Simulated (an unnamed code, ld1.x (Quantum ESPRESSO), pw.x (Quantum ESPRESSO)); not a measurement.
## Equation-of-state test of one ultrasoft potential (K)

K, ultrasoft, made with ld1.x (Quantum ESPRESSO) 7.5 (PBE, scalar-relativistic). Core [Ne], reference 3s2 3p6 4s0.75 4p0.25. Waves: 3s (bound): rcut 1.70, rcutus 2.20 bohr; 4s (bound): rcut 1.70, rcutus 2.20 bohr; 3p (bound): rcut 2.55, rcutus 2.90 bohr; 4p (bound): rcut 2.55, rcutus 2.90 bohr; 3d channel at -0.15 Ry: rcut 1.75, rcutus 2.40 bohr. Local part: all-electron potential smoothed inside 2.75 bohr (lloc = -1). Core correction: a·sin(br)/r model core inside 2.00 bohr. Augmentation charge: PSQ, radius 1.80 bohr.

Atomic tests: cutoffs needed: 12 Ry and 18 Ry (the cutoffs (Ry, on a coarse ladder) from which the occupation-weighted sum of valence levels, in a spherical-Bessel basis at the reference potential, stays within 10 and 1 mRy of its value at 400 Ry); ghost test: no extra level below or beside the all-electron valence levels (s, p, d, f tested) (spherical-Bessel basis up to 400 Ry, 20 bohr box); configuration tests: test run stopped at test 4 of 6 (negative rho).

Crystal test: fcc K in pw.x 7.5, no spin, 9³ k-points, Fermi–Dirac smearing 0.01 Ry, cutoffs 40/320 Ry. The reference is all-electron LAPW (unnamed code) with the same functional, mesh and smearing; V0 and B0 come from Birch–Murnaghan fits to the pressures at five volumes. Errors are pseudo minus all-electron; Δ is the rms difference of the E(V) curves that follow from these fits, minima aligned, over ±6 % about the mean V0. Mesh and smearing are coarse, so the numbers serve the comparison and aren't converged zero-temperature values; the lattice is a test structure that the element need not adopt.

All-electron: a0 = 6.675 Å (V0 = 74.37 Å³/atom), B0 = 3.5 GPa.

**Question.** How far does the potential miss the all-electron equation of state?

**Answer.** mean pressure error (GPa): +0.00; a0 (Å): 6.675; a0 error (%): +0.00; B0 error (%): +1.0; Δ (meV/atom): 0.0. Atomic configuration tests: test run stopped at test 4 of 6 (negative rho).

```
V (Å³/atom)  P all-electron (GPa)  P pseudo (GPa)
     70.778                  0.19            0.19
     72.640                  0.09            0.09
     74.503                 -0.01           -0.01
     76.366                 -0.09           -0.09
     78.228                 -0.16           -0.16
```

**Question.** At the middle volume, how do free energy and pressure move when the wave cutoff is lowered (ecutrho held at 320 Ry)?

**Answer.**

```json
{"cutoff (Ry)": "18", "shift of F (meV/atom)": "+16.1", "shift of P (GPa)": "-0.11"}
{"cutoff (Ry)": "24", "shift of F (meV/atom)": "+2.8", "shift of P (GPa)": "-0.02"}
{"cutoff (Ry)": "32", "shift of F (meV/atom)": "+0.8", "shift of P (GPa)": "-0.00"}
```

The run at the middle volume (35 k-points, 9 iterations) took about 16 s on one core of a shared host (Neoverse-V2, 96 threads, 742 GiB, load 44).
